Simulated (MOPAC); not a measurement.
Settings test, MOPAC on SnS

Simulated with MOPAC 23.2.5. This is a test of settings. The cell was built from a prototype and was relaxed with r2SCAN in plane waves (unnamed code). Not every such cell is a known phase. All runs are without spin polarisation.

Space group F-43m (No. 216), cubic; conventional cell a = 6.480 Å, 34.02 Å³ an atom. Sn has 4 S at 2.81 Å; S has 4 Sn at 2.81 Å.

The base run uses PM7 on a cluster of 64 atoms.

```
PM7 1SCF GRADIENTS AUX(PRECISION=6) THREADS=1
crystal as a cluster of 2x2x2 conventional cells

Sn 9.720377 1 0.000000 1 -9.720377 1
S 11.340440 1 1.620063 1 -8.100314 1
Sn 3.240126 1 0.000000 1 -9.720377 1
S 4.860188 1 1.620063 1 -8.100314 1
Sn 6.480251 1 3.240126 1 -9.720377 1
S 8.100314 1 4.860188 1 -8.100314 1
Sn 9.720377 1 6.480251 1 -9.720377 1
S 11.340440 1 8.100314 1 -8.100314 1
Sn 6.480251 1 0.000000 1 -6.480251 1
S 8.100314 1 1.620063 1 -4.860188 1
Sn 9.720377 1 3.240126 1 -6.480251 1
S 11.340440 1 4.860188 1 -4.860188 1
Sn 9.720377 1 0.000000 1 -3.240126 1
S 11.340440 1 1.620063 1 -1.620063 1
Sn 0.000000 1 3.240126 1 -9.720377 1
S 1.620063 1 4.860188 1 -8.100314 1
Sn 3.240126 1 6.480251 1 -9.720377 1
S 4.860188 1 8.100314 1 -8.100314 1
Sn 6.480251 1 9.720377 1 -9.720377 1
S 8.100314 1 11.340440 1 -8.100314 1
Sn 0.000000 1 0.000000 1 -6.480251 1
S 1.620063 1 1.620063 1 -4.860188 1
[... 28 lines left out ...]
Sn 0.000000 1 0.000000 1 0.000000 1
S 1.620063 1 1.620063 1 -11.340440 1
Sn 3.240126 1 3.240126 1 0.000000 1
S 4.860188 1 4.860188 1 -11.340440 1
Sn 6.480251 1 6.480251 1 0.000000 1
S 8.100314 1 8.100314 1 -11.340440 1
Sn 9.720377 1 9.720377 1 0.000000 1
S 11.340440 1 11.340440 1 -11.340440 1
Sn 0.000000 1 9.720377 1 -3.240126 1
S 1.620063 1 11.340440 1 -1.620063 1
Sn 0.000000 1 6.480251 1 0.000000 1
S 1.620063 1 8.100314 1 -11.340440 1
Sn 3.240126 1 9.720377 1 0.000000 1
S 4.860188 1 11.340440 1 -11.340440 1
Tv 12.960502 1 0.000000 1 0.000000 1
Tv 0.000000 1 0.000000 1 -12.960502 1
Tv 0.000000 1 12.960502 1 0.000000 1
```

Command: `mopac run.mop`. It took 14 s on 1 thread of Arm Neoverse N1 (shared host), peak memory 0.051 GiB.

It converged with a gap of 5.95 eV. MOPAC's gap is a Hartree-Fock orbital gap, usually far wider than a measured one, and its energy is the heat of formation.

Each further run moved one setting: method (Hamiltonian); ITRY (limit on SCF cycles); cluster (size of the cluster in conventional cells). Changes are from the base run, which isn't itself converged in every setting; energies of another Hamiltonian, functional, basis or charge aren't compared.

```tsv
setting	how it ended	gap change (eV)	energy change (meV/atom)	time (s)
method = MNDO	converged	0.57	–	4.1
method = RM1	refused	–	–	0.06
method = MNDOD	refused	–	–	0.06
method = AM1	converged	-2.32	–	5.6
ITRY = 3 (poor on purpose)	not converged	–	–	2
cluster = 1x1x1 (poor on purpose)	refused	–	–	0.06
```

With method = RM1 nothing was computed: the Hamiltonian has no parameters for an element here. With method = MNDOD nothing was computed: the Hamiltonian has no parameters for an element here. With ITRY = 3 the cycle ended unconverged. With cluster = 1x1x1 nothing was computed: the program refuses so small a cluster.

The end of the log, shortened, for method = RM1:

```
    NO.       ATOM           X           Y           Z
  S: (RM1): G.B. ROCHA, R.O. FREIRE, A.M.SIMAS, J.J.P. STEWART, J. COMP. CHEM. 27, 1101 (2006)
 DATA ARE NOT AVAILABLE FOR ELEMENT NO. 50
          SOME ELEMENTS HAVE BEEN SPECIFIED FOR WHICH
          NO PARAMETERS ARE AVAILABLE.  CALCULATION STOPPED.
          Parameters for some elements are missing
           Empirical Formula: Sn32 S32  =    64 atoms
 *     Error and normal termination messages reported in this calculation     *
 * Parameters for some elements are missing                                   *
 * JOB ENDED NORMALLY                                                         *
 TOTAL JOB TIME:             0.01 SECONDS
 == MOPAC DONE ==
```

No spin-orbit coupling is included; it can move band edges with weight on the heavy atoms by tenths of an eV.
